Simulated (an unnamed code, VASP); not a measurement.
**WC: VASP beside the unnamed code**

```xyz
4
Lattice="3.1338 0.0000 0.0000 -1.5669 2.7139 0.0000 0.0000 0.0000 5.9676" Properties=species:S:1:pos:R:3 pbc="T T T"
W     0.0000    1.8093    0.1452
W     1.5669    0.9046    3.1290
C     0.0000    1.8093    2.1350
C     1.5669    0.9046    5.1188
```

Alike in both runs: task relaxation of cell and atoms; functional PBE; k mesh 18 × 18 × 8; occupations gaussian, width 0.1 eV; no spin polarisation.

|  | VASP | unnamed code |
| --- | --- | --- |
| version | VASP 6.6.1 | unnamed code |
| potentials or method | VASP PAW PBE potentials, release 64 (W_sv, C) | scalar-relativistic, plane waves, PAW |
| plane-wave cutoff (eV) | 600 | 420 |
| valence electrons in the cell | 36 | 36 |

|  | VASP | unnamed code | unnamed code less VASP |
| --- | --- | --- | --- |
| gap on the k mesh at the Fermi level, each at its own relaxed structure (eV) | none | none | - |
| relaxed volume (Å³/atom) | 12.70 | 12.68 | -0.027 |
| relaxed cell length with the largest relative difference (Å) | 6.003 | 5.995 | -0.0076 |

A gap of «none» marks a metal or a gap that the smearing closes.

Spin-orbit coupling is left out, which matters for the levels of W.

Cost of the runs:

- unnamed code: 276 s of wall time on 1 thread (processor not recorded), started by `dft run input.yaml --threads 1 --pin off --max-ram 2560MiB --backend cpu --events-out ev --progress --plain --runs-dir out`.

Each run was timed once on a host shared with other jobs, which can slow it. The unnamed code's time covers its whole relaxation, of 7 steps. The unnamed code was a development build.
